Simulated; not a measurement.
Write the native input for the program that does the following.

| Item | Value |
| --- | --- |
| Task | band structure |
| Functional | HSE06 |
| Potentials or basis | built-in PAW |
| Cutoff | 420 eV (not typed: the program's choice for these potentials) |
| k mesh | 5 × 5 × 3 |
| Occupations | fermi-dirac, width 0.05 eV |
| Spin | no spin polarisation |
| Path | [["G", "X", "S", "Y", "G", "Z", "U", "R", "T", "Z"], ["Y", "T"], ["U", "X"], ["S", "R"]] |
| Points for each segment of the path | 4 |

Crystal: MgSe.

```
Mg Se
1.0
     3.05410    0.00000    0.00000
     0.00000    3.11211    0.00000
     0.00000    0.00000    4.87711
Mg Se
1 1
Direct
  0.00000 0.00000 0.00000
  0.00000 0.50000 0.50000
```

The cell was built by a generator and needn't be a form met in nature.

The input as run:

input

```
crystal:
  lattice:
    - [3.05410226, 0.0, 0.0]
    - [0.0, 3.1121116, 0.0]
    - [0.0, 0.0, 4.87711312]
  atoms:
    - { symbol: Mg, position: [0.0, 0.0, 0.0] }
    - { symbol: Se, position: [0.0, 0.5, 0.5] }
hamiltonian:
  xc: hse06
  pseudopotentials: { kind: paw }
kpoints:
  mp_grid: { grid: [5, 5, 3] }
  band_path:
    path:
      - [[0.0, 0.0, 0.0], [0.5, 0.0, 0.0], [0.5, 0.5, 0.0], [0.0, 0.5, 0.0], [0.0, 0.0, 0.0], [0.0, 0.0, 0.5], [0.5, 0.0, 0.5], [0.5, 0.5, 0.5], [0.0, 0.5, 0.5], [0.0, 0.0, 0.5]]
      - [[0.0, 0.5, 0.0], [0.0, 0.5, 0.5]]
      - [[0.5, 0.0, 0.5], [0.5, 0.0, 0.0]]
      - [[0.5, 0.5, 0.0], [0.5, 0.5, 0.5]]
    npoints: 4
scf:
  occupations: { method: fermi_dirac, width: 0.05 }
  n_extra_bands: 6
output:
  forces: true
  stress: true
  eigenvalues: true
  fatbands: false
```

Results of the run:

```
Pressure               : -1.9 GPa
Band gap on the k mesh : none (metal or under the smearing width)
```

Caveat: the k mesh is coarse (spacing up to 0.43 Å⁻¹), so the values aren't converged, least of all with exact exchange; the PAW data sets come from PBE, with cores solved anew for the run's functional, which leaves a small shift of forces and pressure; the thresholds are loose for stress.

Wall time 30 s on 1 × NVIDIA H100 80GB HBM3 with 2 threads of AMD EPYC 7R13 Processor (Zen 3) (shared host), peak memory 1.7 GiB.
